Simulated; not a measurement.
This log comes from an electronic-structure code, run on a MoSe2 bilayer, stacking AA'. The geometry is the r2SCAN+rVV10 minimum.

The cell given to it:
```
CELL_PARAMETERS angstrom
3.30433 0.00000 0.00000
-1.65216 2.86163 0.00000
0.00000 0.00000 44.29545
ATOMIC_POSITIONS crystal
Mo 0.33333 0.66667 0.24202
Se 0.66667 0.33333 0.27945
Se 0.66667 0.33333 0.20462
Mo 0.66667 0.33333 0.39010
Se 0.33333 0.66667 0.42750
Se 0.33333 0.66667 0.35267
```
Periodic in the plane only; c spans the vacuum.

The output, standing remarks left out:
```
scf.n_extra_bands = 5 over 46 filled bands (N_el = 92.0): the run solves 51 bands
Crystal: 6 atoms, lattice volume = 418.847 Å³
Basis set: ecut = 420 eV, 8333 PW (Γ)
Bands: 51, of which v1, the nominal top of the filled ones, is band 46 counted from 1 (45 counted from 0)
Symmetry: 12 space group operations
Space group: P-3m1 (ITA 164)
k-points: 7 of 36
[warm-up without exact exchange]
SCF 1 stopped early in 5 iterations: F = -31792.416821 eV  dr2 = 9.80e-5
[exact exchange on]
SCF 2 stopped early in 9 iterations: F = -31801.236675 eV  dr2 = 1.86e-6
hybrid outer 1: dexx = +4.102e-2 eV, tail = 2.82e-4 eV
SCF 3 converged in 8 iterations: F = -31801.237384 eV  dr2 = 1.98e-9
hybrid outer 2: dexx = +5.905e-6 eV, tail = 1.53e-7 eV, Δε = 2.83e-3 eV, ΔF = 1.29e-2 eV/Å
SCF 4 converged in 4 iterations: F = -31801.237385 eV  dr2 = 3.15e-10
hybrid outer 3: dexx = +4.414e-9 eV, tail = 7.27e-10 eV, Δε = 1.29e-4 eV, ΔF = 2.25e-4 eV/Å
Free energy (F): -31801.237385 eV
Fermi energy:    -5.906365 eV
--- Per-component energies (eV) ---
  E_band       = -3525.149626
  E_kinetic    = 1352.030740
  E_local      = -574003.084811
  E_nonlocal   = -2100.700140
  E_hartree    = 285886.972946
  E_xc         = -605.224963
  E_vxc        = -657.836681
  E_exx        = -394.835240
  E_paw        = -13833.696870
  E_vpaw       = 900.162904
  E_ewald      = 271902.548976
  E_core_change = -5.245738
--- Forces (eV/Å), atoms counted from 1 ---
  atom   1  Mo      0.00000      0.00000    -0.01366
  atom   2  Se      0.00000      0.00000    -0.33514
  atom   3  Se      0.00000      0.00000      0.24872
  atom   4  Mo      0.00000      0.00000      0.01366
  atom   5  Se      0.00000      0.00000    -0.24872
  atom   6  Se      0.00000      0.00000      0.33514
--- 2D stress c σ (N/m, compression-positive) ---
       -3.040674       0.000000       0.000000
        0.000000      -3.040674       0.000000
        0.000000       0.000000       0.000000
  P = ½ c Tr σ = -3.0407 N/m
--- Band table (eV; the first three rows and the last of 7) ---
  k-point 0: bands = […, -7.4339, -7.4339, -7.4117, -7.4117, -6.5852, -5.9064, -1.8589, -1.8589, -1.8197, -1.8197, …]
  k-point 1: bands = […, -8.0498, -8.0187, -7.4884, -7.1098, -6.7249, -6.4399, -2.7532, -2.5290, -2.4126, -2.1769, …]
  k-point 2: bands = […, -8.2015, -7.8957, -7.3997, -7.3357, -7.3238, -7.2162, -2.9894, -2.8442, -2.7588, -2.6273, …]
  k-point 6: bands = […, -9.4697, -9.4697, -8.5508, -8.5508, -6.1269, -6.0303, -3.4934, -3.4934, -2.3626, -1.8296, …]
```

Levels at the listed points, from bands.tsv (eV from the Fermi energy, bands near the gap, counted from 0):
```tsv
# k_distance	band_41	band_42	band_43	band_44	band_45	band_46	band_47	band_48	band_49
# fermi_ev = -5.906365
# [0, 0, 0] at k_distance = 0.000000
# [0.5, 0, 0] at k_distance = 1.097833
# [0.3333333333, 0.3333333333, 0] at k_distance = 1.731667
# [0.182292, 0.182292, 0] at k_distance = 2.306078
# levels_relative_to = fermi_ev
0.000	-1.528	-1.505	-1.505	-0.679	0.000	4.047	4.047	4.087	4.087
1.098	-2.366	-1.089	-1.088	-1.042	-0.980	2.984	3.010	3.427	3.583
1.732	-3.563	-2.644	-2.644	-0.221	-0.124	2.413	2.413	3.544	4.077
2.306	-2.397	-1.546	-1.504	-1.071	-1.050	2.455	2.905	3.309	3.429
```
In order the rows are Γ, M, K, K–Γ (0.45).

Q: Which of these blocks stood in the input: relax, gw, phonons, dielectric, magnetization (spin_orbit)?

A: None of them. A single point prints forces and stress when the output block asks for them.

Q: Which k mesh was typed?

A: 6×6×1, Γ-centred.

Q: How were the bands filled?

A: Fixed occupations.

Q: Which functional?

A: PBE0. The exchange loop and the term E_exx show exact exchange. The lines shown narrow the functional down without fixing it; this is the one that was run.

Run as `dft run input.yaml --threads 4 --pin off --max-ram 5529MiB --backend cpu --events-out ev --progress --plain --runs-dir out`. It took 2.1 min on 4 threads of Intel(R) Xeon(R) 6975P-C (Granite Rapids), with other jobs on the host; peak host memory 5 GiB.

Spin-unpolarised throughout. Whether this structure exists isn't addressed.

Spin-orbit coupling is left out.

The meshes of the hybrids are coarse, so their gaps aren't converged to the digits shown.
